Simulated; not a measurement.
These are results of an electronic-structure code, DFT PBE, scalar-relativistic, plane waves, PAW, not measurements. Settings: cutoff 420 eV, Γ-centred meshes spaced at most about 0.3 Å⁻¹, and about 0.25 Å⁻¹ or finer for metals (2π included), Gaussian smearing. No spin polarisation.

Each guess is relaxed in cell and atoms at zero pressure, on a coarse mesh first where it starts far from rest and then on a converged one. The steps can't lower the symmetry of the start, but it can rise. Energies are static (0 K, no zero-point motion).

Two unrelaxed guesses for HfSiO4:

A.

```cif
data_structure
_symmetry_space_group_name_H-M 'P4/mmm'
_symmetry_Int_Tables_number 123
_cell_length_a 3.3098
_cell_length_b 3.3098
_cell_length_c 5.7400
_cell_angle_alpha 90.000
_cell_angle_beta 90.000
_cell_angle_gamma 90.000
_cell_volume 62.88
loop_
_atom_site_label
_atom_site_type_symbol
_atom_site_symmetry_multiplicity
_atom_site_Wyckoff_symbol
_atom_site_fract_x
_atom_site_fract_y
_atom_site_fract_z
_atom_site_occupancy
Hf1 Hf 1 d 0.50000 0.50000 0.50000 1
Si1 Si 1 a 0.00000 0.00000 0.00000 1
O1 O 2 g 0.00000 0.00000 0.71859 1
O2 O 2 f 0.50000 0.00000 0.00000 1
```

B.

```cif
data_structure
_symmetry_space_group_name_H-M 'R3m:H'
_symmetry_Int_Tables_number 160
_cell_length_a 5.4187
_cell_length_b 5.4187
_cell_length_c 10.2203
_cell_angle_alpha 90.000
_cell_angle_beta 90.000
_cell_angle_gamma 120.000
_cell_volume 259.89
loop_
_atom_site_label
_atom_site_type_symbol
_atom_site_symmetry_multiplicity
_atom_site_Wyckoff_symbol
_atom_site_fract_x
_atom_site_fract_y
_atom_site_fract_z
_atom_site_occupancy
Hf1 Hf 3 a 0.33333 0.66667 0.11564 1
Si1 Si 3 a 0.33333 0.66667 0.91056 1
O1 O 9 b 0.55862 0.44138 0.39519 1
O2 O 3 a 0.33333 0.66667 0.30537 1
```

**Question.** Where do they end, and which end is lower?

**Answer.** B ends lower, by 71 meV/atom. A: P4/mmm at 10.5 Å³/atom → P4/mmm at 10.6 Å³/atom; B: R3m at 14.4 Å³/atom → R3m at 20.8 Å³/atom. Counting O atoms around Hf and Si (those within 1.25 times the shortest such distance or 1.15 times the sum of covalent radii; a plus sign parts nearer from farther groups), the end of A has Hf 8, Si 4+2 and the end of B has Hf 1+6, Si 3. End of A. Conventional cell: a = 3.206 Å, c = 6.214 Å. Hf is surrounded by 8 O at 2.53 Å and 4 Hf at 3.21 Å; Si is surrounded by 4 O at 1.60 Å and 2 O at 1.99 Å; around O on a site of symmetry 4mm lie 1 Si at 1.99 Å, 1 O at 2.23 Å, 4 Hf at 2.53 Å and 4 O at 2.56 Å; 1 more site not described. End of B. Conventional cell: a = 5.147 Å, c = 16.311 Å. Around Hf lie 1 O at 1.74 Å, 6 O at 2.59 Å and 3 Si at 2.99 Å; around Si lie 3 O at 1.55 Å and 3 Hf at 2.99 Å; O on a site of symmetry m has 1 Si at 1.55 Å, 2 O at 2.46 Å and 2 Hf at 2.59 Å; 1 more site not described.

Ends held by symmetry can be saddle points. Neither end is the lowest form computed: that has the zircon type, space group I4_1/amd (No. 141), is reached from a cell as deposited in COD and lies 1.19 eV/atom below the better end. Weakly bound directions are ill-defined at this level, which has no dispersion term (R3m), and this can change margins and order among such cells. These runs have no spin–orbit coupling, which can matter for Hf. Some candidate types were left out of the draw beforehand, so a known form may be missing.
